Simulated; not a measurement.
Level of theory: DFT PBE, scalar-relativistic, plane waves, PAW. All cells share a 420 eV cutoff and Γ-centred k meshes spaced about 0.3 Å⁻¹ or finer (0.25 for metals, 2π included). Collinear spin where magnetic atoms keep a moment.

These are static total energies at zero pressure.

Compare these two cells of Ca3CrSe4, each relaxed at this level.

A. (ferromagnetic moments up to 3.6 μB)

```cif
data_structure
_symmetry_space_group_name_H-M 'P-3m1'
_symmetry_Int_Tables_number 164
_cell_length_a 4.0519
_cell_length_b 4.0519
_cell_length_c 13.8639
_cell_angle_alpha 90.000
_cell_angle_beta 90.000
_cell_angle_gamma 120.000
_cell_volume 197.12
loop_
_atom_site_label
_atom_site_type_symbol
_atom_site_symmetry_multiplicity
_atom_site_Wyckoff_symbol
_atom_site_fract_x
_atom_site_fract_y
_atom_site_fract_z
_atom_site_occupancy
Ca1 Ca 1 b 0.00000 0.00000 0.50000 1
Ca2 Ca 2 c 0.00000 0.00000 0.23805 1
Cr1 Cr 1 a 0.00000 0.00000 0.00000 1
Se1 Se 2 d 0.33333 0.66667 0.89780 1
Se2 Se 2 d 0.33333 0.66667 0.36885 1
```

B. (ferromagnetic moments up to 3.6 μB)

```cif
data_structure
_symmetry_space_group_name_H-M 'Cmmm'
_symmetry_Int_Tables_number 65
_cell_length_a 8.2089
_cell_length_b 11.5053
_cell_length_c 4.1587
_cell_angle_alpha 90.000
_cell_angle_beta 90.000
_cell_angle_gamma 90.000
_cell_volume 392.77
loop_
_atom_site_label
_atom_site_type_symbol
_atom_site_symmetry_multiplicity
_atom_site_Wyckoff_symbol
_atom_site_fract_x
_atom_site_fract_y
_atom_site_fract_z
_atom_site_occupancy
Ca1 Ca 2 b 0.50000 0.00000 0.00000 1
Ca2 Ca 4 f 0.25000 0.25000 0.50000 1
Cr1 Cr 2 a 0.00000 0.00000 0.00000 1
Se1 Se 4 i 0.50000 0.26499 0.00000 1
Se2 Se 4 h 0.76400 0.00000 0.50000 1
```

Problem. Which form is favoured at zero pressure, and by what margin per atom?

Solution. B is lower, by 22 meV/atom. A has space group P-3m1 (No. 164), 24.6 Å³/atom and no gap on its mesh; B has Ca and Cr ordered on rock salt sites, space group Cmmm (No. 65), 24.5 Å³/atom and no gap. Counting Se atoms around Ca and Cr (those within 1.25 times the shortest such distance or 1.15 times the sum of covalent radii), A and B both have Ca 6, Cr 6. Both come from trial cells of a structure search.

For metals, differences of a few meV/atom aren't resolved. No Hubbard U is applied to the 3d shell of Cr. The magnetic state reached may not be the lowest. Cells relaxed within their symmetry can be saddle points. Some candidate types were left out of the draw beforehand, so a known form may be missing.

Cost: of two of the runs behind this (PBE cell relaxation; inputs of 8 atoms), the shorter needed 12 min of wall time and the longer 17 min, on one thread of Intel Xeon at 2.7 GHz. Launch command: `dft run input.yaml --threads 1 --pin off --max-ram 2560MiB --backend cpu --events-out ev --progress --plain --runs-dir out`. The hosts were shared with other jobs. The program was a development build.
